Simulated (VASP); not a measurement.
# From an unnamed-code input to VASP: BaF2 (strained fluorite)

Unnamed-code input

```yaml
crystal:
  lattice:
    - [-0.1921968591, 3.0598251015, 3.0598251015]
    - [3.0598251015, -0.1921968591, 3.0598251015]
    - [3.0598251015, 3.0598251015, -0.1921968591]
  atoms:
    - { symbol: Ba, position: [0.0, 0.0, 0.0] }
    - { symbol: F, position: [0.2566923023, 0.2566923023, 0.2566923023] }
    - { symbol: F, position: [0.7433076977, 0.7433076977, 0.7433076977] }
kpoints:
  mp_grid: { grid: [8, 8, 8] }
  band_path:
    path:
      - [0.0, 0.0, 0.0]
      - [0.5, 0.0, 0.5]
      - [0.625, 0.25, 0.625]
      - [0.375, 0.375, 0.75]
      - [0.5, 0.5, 0.5]
      - [0.5, 0.25, 0.75]
      - [0.229167, 0.229167, 0.447917]
    npoints: 1
hamiltonian:
  xc: r2scan
scf:
  occupations: { method: fixed }
  n_extra_bands: 4
output:
  forces: true
  stress: true
  eigenvalues: true
  write_density: true
  write_potential: true
  elf: true
  volumetric_format: npy
```

Task: Which VASP files do the same job?

Result: 

INCAR

```
IBRION = -1
NELM = 120
ISMEAR = 0
ALGO = Normal
EDIFF = 1E-7
LWAVE = .FALSE.
NSW = 0
METAGGA = R2SCAN
PREC = Accurate
LCHARG = .FALSE.
ENCUT = 520
LREAL = .FALSE.
SIGMA = 0.01
LASPH = .TRUE.
NBANDS = 19
ISIF = 2
```

KPOINTS

```
KPOINTS created by Atomic Simulation Environment
0
Gamma
8 8 8
0 0 0
```

KPOINTS_OPT

```
special points
7
Reciprocal
0.0000000000 0.0000000000 0.0000000000 1
0.5000000000 0.0000000000 0.5000000000 1
0.6250000000 0.2500000000 0.6250000000 1
0.3750000000 0.3750000000 0.7500000000 1
0.5000000000 0.5000000000 0.5000000000 1
0.5000000000 0.2500000000 0.7500000000 1
0.2291670000 0.2291670000 0.4479170000 1
```

POSCAR

```
Ba F
 1.0000000000000000
    -0.1921968591000000    3.0598251015000000    3.0598251015000000
     3.0598251015000000   -0.1921968591000000    3.0598251015000000
     3.0598251015000000    3.0598251015000000   -0.1921968591000000
 Ba  F
   1   2
Cartesian
  0.0000000000000000 -0.0000000000000000 -0.0000000000000000
  1.5215316456224048  1.5215316456224048  1.5215316456224048
  4.4059216982775986  4.4059216982775986  4.4059216982775986
```

VASP ran with the recommended PBE PAW datasets (24 valence electrons in the cell). Other inputs would serve too.

Datasets and cutoffs are each program's own. VASP's cell holds 24 valence electrons and the unnamed code's 24. The unnamed code's stress includes a Pulay correction; VASP's doesn't.

Time and hardware: the r2SCAN single point behind this (3 atoms in its input) took 2.3 min on one MPI rank of Intel Xeon Platinum 8488C. The command was `mpirun -np 1 vasp_std`. The host was shared with other jobs.
